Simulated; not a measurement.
Method: DFT PBE, scalar-relativistic, plane waves, PAW. Settings: cutoff 420 eV, Γ-centred meshes spaced at most about 0.3 Å⁻¹, and about 0.25 Å⁻¹ or finer for metals (2π included), Gaussian smearing. No spin polarisation.

Temperature and zero-point effects are left out.

Question: Which of these relaxed structures of ZnTe3P2Pt is the lowest in energy?
A.

Space group P4mm (No. 99). a = 4.786 Å, b = 4.786 Å, c = 7.593 Å, α = 90.00°, β = 90.00°, γ = 90.00°
```tsv
atom	site	symmetry	x	y	z
Zn	1b	4mm	0.5000	0.5000	0.0003
Te	2c	2mm.	0.5000	0.0000	0.1797
Te	1b	4mm	0.5000	0.5000	0.6651
P	1a	4mm	0.0000	0.0000	0.3762
P	1a	4mm	0.0000	0.0000	0.9712
Pt	1a	4mm	0.0000	0.0000	0.6732
```

B.

Space group P4/mmm (No. 123). a = 4.023 Å, b = 4.023 Å, c = 10.314 Å, α = 90.00°, β = 90.00°, γ = 90.00°
```json
{"atom": "Zn", "site": "1c", "symmetry": "4/mmm", "x": "0.5000", "y": "0.5000", "z": "0.0000"}
{"atom": "Te", "site": "2g", "symmetry": "4mm", "x": "0.0000", "y": "0.0000", "z": "0.2422"}
{"atom": "Te", "site": "1d", "symmetry": "4/mmm", "x": "0.5000", "y": "0.5000", "z": "0.5000"}
{"atom": "P", "site": "2h", "symmetry": "4mm", "x": "0.5000", "y": "0.5000", "z": "0.7740"}
{"atom": "Pt", "site": "1b", "symmetry": "4/mmm", "x": "0.0000", "y": "0.0000", "z": "0.5000"}
```

Answer: B. The other, A, lies 198 meV/atom higher. Counting P or Te atoms around Pt and Zn (for each partner element, those within 1.25 times its shortest distance or 1.15 times the sum of covalent radii, where it is the nearest in units of that sum or under 1.3; a plus sign parts groups by distance over the sum of covalent radii): B has Zn 2, Pt 6; A has Zn 5, Pt 2+4. Both come from invented guesses. Even the lowest of the cells shown lies +0.05 eV/atom against the elements.

Spin–orbit coupling, which can matter for Pt and Te, is left out. Cells relaxed within their symmetry can be saddle points. Some structure types and database cells were kept out of the candidates from the start, so a known form may be missing.
